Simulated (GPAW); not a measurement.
Runs of GPAW 26.7.0 on FeO. Symmetry: F-43m, No. 216, cubic system. Conventional cell: a = 4.764 Å, b = 4.764 Å, c = 4.764 Å, α = 90.00°, β = 90.00°, γ = 90.00°. Fe (site symmetry -43m) is surrounded by 4 O at 2.06 Å. O (site symmetry -43m) is surrounded by 4 Fe at 2.06 Å. The cell comes from a database or a generator and needn't be the stable form of this composition.

```tsv
level	potentials or basis	spin	U	fixed moment (μB)	gap on the mesh (eV)	pressure (GPa)	moment (μB)
r2SCAN+U	GPAW PAW data sets (gpaw-data 1.2.1), pw	collinear, ferromagnetic start	Fe d U = 5 eV	1.0	-	-22.8	1.00
PBEsol+U	PAW data sets generated in the run's folder for this functional, pw	collinear, zero start	Fe d U = 4 eV	0.0	-	-33.0	0.00
r2SCAN+U	GPAW PAW data sets (gpaw-data 1.2.1), pw	collinear, ferromagnetic start	Fe d U = 5 eV	-	none	-12.3	(a)
PBEsol	PAW data sets generated in the run's folder for this functional, pw	collinear, random start	-	-	none	-16.5	4.01
PBEsol	PAW data sets generated in the run's folder for this functional, pw	collinear, zero start	-	-	none	-36.3	0.00
```

Alike in all rows: task single point; cell as given; k mesh 7 × 7 × 7; cutoff (eV) 800; smearing gaussian 0.05 eV.

Q: Estimate the missing entries.

A: (a) 4.09.

Caveats: a cell with one magnetic atom can't hold antiferromagnetic order, which such compounds often take (some runs); the PAW data sets were made with another functional, which shifts forces and pressure a little (some runs); the total moment is fixed, so each spin has its own Fermi level (some runs); the run has no moments, though such compounds are often magnetic (some runs); a magnetic state may lie lower (some runs); the pressure on the cell as given is tens of GPa (some runs); semilocal functionals often make such compounds metallic where correlation or magnetic order opens a gap, which also shifts bond lengths (some runs).

A gap of «none» marks a metal or a gap under the smearing width.

Wall time of the runs with 2 atoms in the input: PBEsol+U single point, 20 s; PBEsol single point (2 runs), 21 s each; r2SCAN+U single point (2 runs), 59 to 71 s each. They ran on one thread of Intel Xeon Platinum 8488C (Sapphire Rapids). The times give a sense of scale, and aren't a controlled comparison. The hosts were shared with other jobs.
